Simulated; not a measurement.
# Al started on a Cu site next to Cu started on a Ga site in chalcopyrite CuGaSe2, 64 atoms, charge 0

All numbers come from an electronic-structure code (PAW, plane waves, no spin–orbit coupling) at the single k point (¼, ¼, ¼) without its symmetry partners. The atoms were relaxed with PBEsol in a fixed cell; other functionals are single points on those atoms unless said otherwise. The valence top and gap of the host come from the perfect supercell at Γ, which can miss a band edge that doesn't fold there, PBEsol gap 0.10 eV, HSE06 gap 1.39 eV.

Cell: a = 11.140 Å, b = 11.140 Å, c = 11.071 Å, α = 90.00°, β = 90.00°, γ = 90.00°.

Nearest atoms after relaxation, from the placed atom (for vacancies from the middle of the vacant sites): Se at 2.38 Å, Se at 2.44 Å, Se at 2.44 Å, Se at 2.45 Å.

Chemical potentials μ are those of reference phases of the elements at zero temperature by the same functional (the usual solids, diamond for C, grey Sn, and the molecules H2, N2, O2, F2, Cl2, Br2 and S8).

```csv
functional,E(defect) − E(host) − Σ nμ + q·E_VBM (eV),monopole (eV),alignment (eV),formation energy at E_F = VBM (eV),moment (μB),"wall time, shared host"
PBEsol,0.35,0.00,0.00,0.35,0 (no spin),20 s on NVIDIA H100 (relaxation)
HSE06,0.48,0.00,0.00,0.48,0 (no spin),110 s on NVIDIA H100
```

HSE06 one-electron levels near the gap (the ten most localised at most), from the host's valence top:

```tsv
level (eV)	spin	filling	atoms sharing it	element of the atom with most weight
-0.22	both	2.00	13.1	Cu
-0.08	both	2.00	29.9	spread
0.05	both	2.00	17.6	Cu
```

All elements are taken at their own reference at once; growth conditions shift these energies, within the limits that competing phases set.

The runs had no spin; a d shell or close levels can favour a state with a moment.

One k point and a cell of this size can leave errors of several tenths of an eV in such numbers.
